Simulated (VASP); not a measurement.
The system is Ti2BN.

```
CELL_PARAMETERS angstrom
3.62580 0.00000 0.00000
-1.81290 3.14004 0.00000
0.00000 0.00000 3.80709
ATOMIC_POSITIONS crystal
Ti 0.33333 0.66667 0.00000
Ti 0.66667 0.33333 0.00000
B 0.00000 0.00000 0.50000
N 0.00000 0.00000 0.00000
```

The cell was built by a generator and needn't be a form met in nature.

| Property | Result |
| --- | --- |
| Program | VASP 6.6.1 |
| Task | relaxation of cell and atoms |
| Functional | PBE |
| Potentials or basis | VASP PAW PBE potentials, release 64 (Ti_sv, B, N) |
| Cutoff | 520 eV |
| k mesh | 5 × 5 × 4 |
| Occupations | gaussian, width 0.15 eV |
| Spin | no spin polarisation |

At the start: pressure 28.2 GPa; volume 10.84 Å³/atom.

Q: Where does the relaxation end?

A: Over 12 steps the energy falls by 1027.5 meV/atom and the volume is 11.19 Å³/atom (+3.3 %); space group P6/mmm (No. 191, to 0.05 Å).

The path:
| step | energy change (eV) | largest force (eV/Å) | pressure (GPa) | volume (Å³) |
| --- | --- | --- | --- | --- |
| 1 | 0.0000 | 0.0000 | 28.22 | 43.34 |
| 2 | -1.9877 | 0.0000 | -22.57 | 55.27 |
| 3 | -2.0359 | 0.0000 | -18.72 | 53.21 |
| 4 | -4.0566 | 0.0000 | -7.00 | 46.19 |
| 5 | -4.1066 | 0.0000 | -1.49 | 45.36 |
| 6 | -4.1057 | 0.0000 | -0.73 | 45.19 |
| 7 | -4.1091 | 0.0000 | 0.13 | 44.78 |
| 8 | -4.1093 | 0.0000 | 1.11 | 44.48 |
| 9 | -4.1094 | 0.0000 | 1.11 | 44.56 |
| 10 | -4.1093 | 0.0000 | 1.00 | 44.67 |
| 11 | -4.1086 | 0.0000 | -0.31 | 44.94 |
| 12 | -4.1102 | 0.0000 | -0.44 | 44.77 |

Final structure:
```
CELL_PARAMETERS angstrom
4.27318 0.00000 0.00000
-2.13659 3.70068 0.00000
0.00000 0.00000 2.83104
ATOMIC_POSITIONS crystal
Ti 0.33333 0.66667 0.00000
Ti 0.66667 0.33333 0.00000
B 0.00000 0.00000 0.50000
N 0.00000 0.00000 0.00000
```

Caveat: the k mesh is coarse (spacing up to 0.41 Å⁻¹), so the values aren't converged.

The PBE cell relaxation behind this (4 atoms in its input) took 1.9 min (wall time) on one MPI rank of Intel Xeon Platinum 8559C (Emerald Rapids). Launch command: `mpirun -np 1 vasp_std > vasp.out`. The host was shared with other jobs.
